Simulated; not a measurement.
Level of theory: DFT PBE, scalar-relativistic, plane waves, PAW. All cells share a 420 eV cutoff and Γ-centred k meshes spaced about 0.3 Å⁻¹ or finer (0.25 for metals, 2π included). No spin polarisation.

These relaxed cells of Zn4Te3O all derive from the zinc-blende structure, more or less distorted, and differ in how Te and O are arranged on its sites.

Cell 1.

Space group P-43m (No. 215). a = 5.790 Å, b = 5.790 Å, c = 5.790 Å, α = 90.00°, β = 90.00°, γ = 90.00°
```tsv
atom	site	symmetry	x	y	z
Zn	4e	.3m	0.2101	0.7899	0.7899
Te	3c	-42.m	0.5000	0.0000	0.5000
O	1a	-43m	0.0000	0.0000	0.0000
```

Cell 2.

Space group Pmm2 (No. 25). a = 4.155 Å, b = 8.415 Å, c = 5.554 Å, α = 90.00°, β = 90.00°, γ = 90.00°
```csv
atom,site,symmetry,x,y,z
Zn,2g,m..,0.0000,0.3044,0.9595
Zn,1c,mm2,0.5000,0.0000,0.4760
Zn,1d,mm2,0.5000,0.5000,0.5835
Te,2h,m..,0.5000,0.2724,0.2518
Te,1a,mm2,0.0000,0.0000,0.7621
O,1b,mm2,0.0000,0.5000,0.7559
```

Cell 3.

Space group I-42m (No. 121). a = 5.828 Å, b = 5.828 Å, c = 11.295 Å, α = 90.00°, β = 90.00°, γ = 90.00°
```json
{"atom": "Zn", "site": "8i", "symmetry": "..m", "x": "0.2990", "y": "0.2990", "z": "0.3930"}
{"atom": "Te", "site": "2b", "symmetry": "-42m", "x": "0.5000", "y": "0.5000", "z": "0.0000"}
{"atom": "Te", "site": "4d", "symmetry": "-4..", "x": "0.5000", "y": "0.0000", "z": "0.2500"}
{"atom": "O", "site": "2a", "symmetry": "-42m", "x": "0.0000", "y": "0.0000", "z": "0.0000"}
```

**Question.** Rank the orderings by energy per atom.

**Answer.** Cell 3 (I-42m) is lowest; cell 2 (Pmm2) lies 39 meV/atom higher and cell 1 (P-43m) lies 75 meV/atom higher. Cell 3, 24.0 Å³/atom, gap 0.31 eV on its mesh: Zn is surrounded by 1 O at 2.05 Å and 3 Te at 2.65–2.74 Å; Te on a site of symmetry -42m has 4 Zn at 2.74 Å; around Te on a site of symmetry -4 lie 4 Zn at 2.65 Å; O has 4 Zn at 2.05 Å. Cell 2, 24.3 Å³/atom, no gap on its mesh: around Zn on a site of symmetry m lie 1 O at 2.00 Å and 3 Te at 2.65–2.79 Å; around Zn on a site of symmetry mm2 lie 4 Te at 2.61–2.62 Å; around Te on a site of symmetry m lie 4 Zn at 2.61–2.66 Å; O is surrounded by 2 Zn at 2.00 Å and 2 Zn at 2.29 Å; 2 more sites not described. Cell 1, 24.3 Å³/atom, no gap on its mesh: Zn has 1 O at 2.11 Å and 3 Te at 2.67 Å; Te has 4 Zn at 2.67 Å; around O lie 4 Zn at 2.11 Å.

Spin–orbit coupling, which can matter for Te, is left out. Kohn–Sham gaps at this level usually fall short of measured ones. The missing spin–orbit coupling can work the other way here. The zero gap of P-43m, Pmm2 may come from the functional, which often closes small gaps. Small gaps are read on the mesh alone, and bands can cross between its points. With atoms moved at random, cell 2 (by 42 meV/atom) fell into a lower structure. Cell 1 and cell 3 had no clear such test and can be saddle points. Other orderings may lie lower. Some types were kept out of the candidates beforehand, so the set may lack a known form.

Cost: 4 of the runs behind this (PBE cell relaxation; inputs of 8 atoms) took 56 s to 4.6 min of wall time each, on one thread of Intel Xeon 6975P-C (Granite Rapids). Launch command: `dft run input.yaml --threads 1 --pin off --max-ram 2560MiB --backend cpu --events-out ev --progress --plain --runs-dir out`. The hosts were shared, and the program was a development build.
